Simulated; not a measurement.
**Os3N: from a trial structure to a relaxed crystal**

Level of theory: DFT PBE, scalar-relativistic, plane waves, PAW. Cutoff 420 eV, Γ-centred k mesh, Gaussian smearing, no spin polarisation in the final step.

The start puts Os3N on the Cu3Au (L1_2) structure type (Pm-3m, No. 221), with N in place of Au, Os in place of Cu, at a guessed volume.

```yaml
crystal:
  lattice:
    - [3.58109, 0.00000, 0.00000]
    - [0.00000, 3.58109, 0.00000]
    - [0.00000, 0.00000, 3.58109]
  atoms:
    - { symbol: Os, position: [0.00000, 0.50000, 0.50000] }
    - { symbol: Os, position: [0.50000, 0.00000, 0.50000] }
    - { symbol: Os, position: [0.50000, 0.50000, 0.00000] }
    - { symbol: N, position: [0.00000, 0.00000, 0.00000] }
```

Steps on the 6×6×6 mesh (4 atoms). 5 of 7 steps are shown, and the free energy counts from the last. Trial steps that were taken back and renewals of the plane-wave basis can be among the rows.

```csv
step,ΔF (meV/atom),V (Å³/atom),P (GPa)
1,344.5,11.48,66.26
2,5.8,13.24,3.30
3,4.6,13.35,0.73
5,0.0,13.38,0.45
7,0.0,13.40,0.01
```

A final relaxation ran on a 12×12×12 mesh. The relaxed crystal, Pm-3m (No. 221):

Space group Pm-3m (No. 221). a = 3.770 Å, b = 3.770 Å, c = 3.770 Å, α = 90.00°, β = 90.00°, γ = 90.00°
```
atom site symmetry x y z
  Os    3c    4/mm.m  0.0000  0.5000  0.5000
   N    1a m-3m  0.0000  0.0000  0.0000
```

| Property | Result |
| --- | --- |
| Volume per atom | 13.40 Å³ |
| Density | 18.12 g/cm³ |
| Energy over the elements | 1.90 eV/atom |
| Gap on the 12×12×12 mesh | 0 eV (a metal) |

Energies over the elements count from the elements' standard structures at the same level (N₂ as a molecule), with no empirical corrections.

The final run used a 12×12×12 mesh on its 4-atom cell and 0.10 eV smearing. For metals, differences of a few meV/atom aren't resolved. Spin–orbit coupling is left out.

A later test with randomly moved atoms lowered the energy by 1124 meV/atom on a coarse mesh, so it isn't stable against such moves and is likely a saddle point held by symmetry.

Cost: 6 runs of about 19 core-minutes in all, on Intel Xeon 6975P-C (Granite Rapids) (shared hosts).